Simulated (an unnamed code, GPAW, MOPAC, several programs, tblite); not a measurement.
**InSb (honeycomb monolayer) from semi-empirical methods to plane-wave DFT**

InSb as a honeycomb monolayer, relaxed with r2SCAN in the unnamed code, was computed with several methods. The sheet's in-plane cell has a = 4.630 Å, b = 4.630 Å (γ = 120.0°), and its outermost atoms lie 0.72 Å apart along the normal. In has 3 Sb at 2.77 Å; Sb has 3 In at 2.77 Å. These are computed values for a spin-unpolarised cell that may be hypothetical; none is a measurement.

```xyz
2
Lattice="4.6304 0.0000 0.0000 -2.3152 4.0101 0.0000 0.0000 0.0000 24.6000" Properties=species:S:1:pos:R:3 pbc="T T F"
In    0.0000    2.6734    7.8404
Sb    2.3152    1.3367    8.5596
```
Periodic in the plane only; c spans the vacuum.

Gaps and times are for a single point on this cell. Times are rough, from shared hosts (Arm Neoverse V1), and each method has its own mesh and cell size. A dagger marks a closed or tiny gap in a crystal that DFT finds insulating: a failure of the method or a wrong SCF state. PM6 (MOPAC), PM7 (MOPAC), GFN1-xTB (tblite), GFN2-xTB (tblite) treat a cluster of cells at its zone centre, which samples few k points: where these miss a band edge, the gap comes out too large for that reason alone. Gaps from k meshes are read at a limited set of points (mesh, symmetry points, PBE's band edges), so each method's own least gap may be somewhat smaller. xTB and the PM methods were fitted mostly to molecules, and can miss a solid's gap by electronvolts. Minimal bases can be far off for gaps. GLLB-SC's gap includes the derivative discontinuity. d marks a direct gap, i an indirect one (no mark: not told apart), a dash a value that wasn't computed or didn't pass its checks.

```json
{"method": "PM6 (MOPAC)", "kind": "semi-empirical", "gap (eV)": "7.88", "atoms computed": "18"}
{"method": "PM7 (MOPAC)", "kind": "semi-empirical", "gap (eV)": "5.54", "atoms computed": "18"}
{"method": "GFN1-xTB (tblite)", "kind": "tight binding", "gap (eV)": "0.29†", "atoms computed": "18"}
{"method": "GFN2-xTB (tblite)", "kind": "tight binding", "gap (eV)": "0.67", "atoms computed": "18"}
{"method": "light PBE (260 eV and a coarse mesh)", "kind": "light plane-wave", "gap (eV)": "0.67 d", "atoms computed": "2", "processor time": "3.3 s"}
{"method": "PBE/single zeta (GPAW)", "kind": "small basis", "gap (eV)": "0.55 i", "atoms computed": "2"}
{"method": "PBE", "kind": "semilocal", "gap (eV)": "0.75 d", "atoms computed": "2", "processor time": "11 s"}
{"method": "r2SCAN", "kind": "semilocal", "gap (eV)": "1.11 d", "atoms computed": "2", "processor time": "31 s"}
{"method": "GLLB-SC (GPAW)", "kind": "model potential", "gap (eV)": "1.37", "atoms computed": "2"}
```

Against r2SCAN (1.11 eV) and with closed or daggered gaps left aside, the nearest gap at the points sampled is that of GLLB-SC (GPAW) (+0.26 eV) and the farthest that of PM6 (MOPAC) (+6.77 eV). r2SCAN is only a yardstick of convenience: semilocal gaps usually lie below measured ones, which GLLB-SC and hybrids aim to mend.

Spin-orbit coupling is left out, which matters wherever the heavy atoms make up the band edges.
